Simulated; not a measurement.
Si4Ge (I4_1/a) at 2 levels of theory

One geometry, relaxed with PBE; plane waves with PAW potentials, scalar-relativistic. No spin polarisation. Gaps are the least over mesh and band path; pressure is positive in compression.

```
Si Ge
1.0
    -4.36388    4.36388    2.76011
     4.36388   -4.36388    2.76011
     4.36388    4.36388   -2.76011
Si Ge
8 2
Direct
  0.39310 0.19657 0.60027
  0.54283 0.64310 0.69653
  0.35690 0.05343 0.89973
  0.94657 0.84630 0.30347
  0.20717 0.60690 0.80347
  0.15370 0.45717 0.10027
  0.80343 0.40370 0.19653
  0.59630 0.79283 0.39973
  0.00000 0.00000 0.00000
  0.75000 0.25000 0.50000
```

```json
{"level": "PBE", "cutoff (eV)": "420", "k mesh": "6×6×6", "gap (eV)": "0.59", "pressure (GPa)": "0.0"}
```

**Question.** What comes out on the same cell with PBEsol?

**Answer.**
| level | cutoff (eV) | k mesh | gap (eV) | pressure (GPa) |
| --- | --- | --- | --- | --- |
| PBEsol | 420 | 6×6×6 | 0.49 | -2.1 |

It was reached by relaxing an invented guess, and it needn't be the stable form of this composition.

Wall times with 10 atoms in the input, where recorded: PBE cell relaxation (2 runs), 8 to 25 s each; PBEsol single point, 2.5 min; PBE single point, 2.6 min. They ran on one thread of AMD EPYC 9R45 (Zen 5). The times give a sense of scale, and aren't a controlled comparison. The hosts were shared with other jobs. The program was a development build.
